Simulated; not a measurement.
**A free layer of WS2**

One table from this session's results is given with a row withheld; the runs are named, their logs left out.

Computed with an electronic-structure code (DFT PBE+D3(BJ), scalar-relativistic, plane waves, PAW, unless a step's input says otherwise).

## The starting structure

The structure is trigonal, space group P-3m1 (No. 164). The conventional cell has a = 3.168 Å, b = 3.168 Å, c = 32.000 Å, α = 90.00°, β = 90.00°, γ = 120.00°. W (site symmetry -3m) is surrounded by 6 S at 2.43 Å. S (site symmetry 3m) is surrounded by 3 W at 2.43 Å.

Coordinates:

```
CELL_PARAMETERS angstrom
3.16829 0.00000 0.00000
-1.58414 2.74382 0.00000
0.00000 0.00000 32.00000
ATOMIC_POSITIONS crystal
W 0.00000 0.00000 0.50000
S 0.33333 0.66667 0.54978
S 0.66667 0.33333 0.45022
```

This is the layer as relaxed in an earlier run (-12191.4583 eV a cell), work function 4.85 eV.

The first run:

The input, input.yaml:

```yaml
crystal:
  lattice:
    - [3.2316542207, 0.0, 0.0]
    - [-1.6158271104, 2.7986946514, 0.0]
    - [0.0, 0.0, 32.0]
  atoms:
    - { symbol: W, position: [0.0, 0.0, 0.5] }
    - { symbol: S, position: [0.3333333333, 0.6666666667, 0.5497824584] }
    - { symbol: S, position: [0.6666666667, 0.3333333333, 0.4502175416] }
  periodic: [true, true, false]
basis:
  ecutwfc: 420
kpoints:
  mp_grid: { grid: [15, 15, 1] }
  band_path:
    path:
      - [0, 0, 0]
      - [0.5, 0, 0]
      - [0.333333333333, 0.333333333333, 0]
      - [0, 0, 0]
    npoints: 8
hamiltonian:
  xc: pbe
  dispersion: d3bj
scf:
  occupations: { method: gaussian, width: 0.1 }
output:
  forces: true
  stress: true
  eigenvalues: true
relax:
  adjacent_minimum: "off"
  f_tol: 0.01
  max_steps: 40
```

Among the steps run: +2 % Biaxial strain; Biaxial strain: -2 %; Biaxial strain: +4 %; -4 % Biaxial strain; +7 % Biaxial strain.

One of the session's tables, all rows but one given; the rest of the session is left out.

It belongs to the step «Response to biaxial strain». 

| strain (%) | energy (meV/cell) | thickness (Å) |
| --- | --- | --- |
| -4 | 85.1 | 3.325 |
| -2 | 19.0 | 3.259 |
| 0 | 0.0 | 3.186 |
| +2 | ? | ? |
| +4 | 81.3 | 3.051 |
| +7 | 243.9 | 2.946 |

Estimate the missing values for strain (%) = +2.

Worked estimate for «energy (meV/cell)». A straight line through the neighbours (0, 0.0) and (4, 81.3) gives 0.0 + (81.3 − 0.0) × (2 − 0) / (4 − 0) = 40.6; a parabola fitted to 4 rows on both sides gives 21.1.

The run gave: energy (meV/cell): 20.3; thickness (Å): 3.116. In «energy (meV/cell)» the line misses by +20.3 and the parabola by +0.8.

Limits of these values: Warnings in the runs' records: stress scf threshold loose.

Time and hardware: 8 of the runs behind this (inputs of 3 atoms) needed 29 to 47 s of wall time each (median 35 s), on one thread (processor not recorded). For example: PBE+D3(BJ) cell relaxation, 32 s; PBE+D3(BJ) relaxation (5 runs), 31 to 42 s each; PBE+D3(BJ) single point, 47 s. Each time covers all that its run computed. The program was a development build.
